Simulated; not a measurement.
The system is AlCl.

```
Al Cl
1.0
     0.00000    2.84863    2.84863
     2.84863    0.00000    2.84863
     2.84863    2.84863    0.00000
Al Cl
1 1
Direct
  0.50000 0.50000 0.50000
  0.00000 0.00000 0.00000
```

The cell was built by a generator and needn't be a form met in nature.

| Item | Value |
| --- | --- |
| Program | unnamed code |
| Task | relaxation of cell and atoms |
| Functional | HF |
| Potentials or basis | built-in PAW |
| Cutoff | 420 eV (not typed: the program's choice for these potentials) |
| k mesh | 4 × 4 × 4 |
| Occupations | fermi-dirac, width 0.05 eV |
| Spin | no spin polarisation |

At the start: volume 23.12 Å³/atom.

**Question.** Where does the relaxation end?

**Answer.** It ends after 9 steps and the volume is 36.67 Å³/atom (+58.6 %); space group Fm-3m (No. 225, to 0.05 Å).

Step by step:
```
step  energy change (eV)  largest force (eV/Å)  volume (Å³)
   1              0.0000                0.0000        46.23
   2             -0.5255                0.0000        53.33
   3             -0.8012                0.0000        61.12
   4             -0.9000                0.0000        68.52
   5             -0.9122                0.0000        71.93
   6             -0.9128                0.0000        72.95
   7             -0.9193                0.0000        72.95
   8             -0.9194                0.0000        73.34
   9             -0.9194                0.0000        73.34
```

Final structure:
```yaml
crystal:
  lattice:
    - [0.00000, 3.32236, 3.32236]
    - [3.32236, 0.00000, 3.32236]
    - [3.32236, 3.32236, 0.00000]
  atoms:
    - { symbol: Al, position: [0.50000, 0.50000, 0.50000] }
    - { symbol: Cl, position: [0.00000, 0.00000, 0.00000] }
```

Caveat: the k mesh is coarse (spacing up to 0.48 Å⁻¹), so the values aren't converged, least of all with exact exchange; the volume moved by over 15 %; the plane-wave basis is chosen anew once the cell has moved, so the energies of steps on either side of that aren't comparable; the PAW data sets come from PBE, with cores solved anew for the run's functional, which leaves a small shift of forces and pressure.

Timing: the HF cell relaxation behind this (2 atoms in its input) took 46 s on one NVIDIA H100 GPU, with 2 threads of AMD EPYC 7R13 (Zen 3). The host was shared, so the time is rough. The program was a development build.
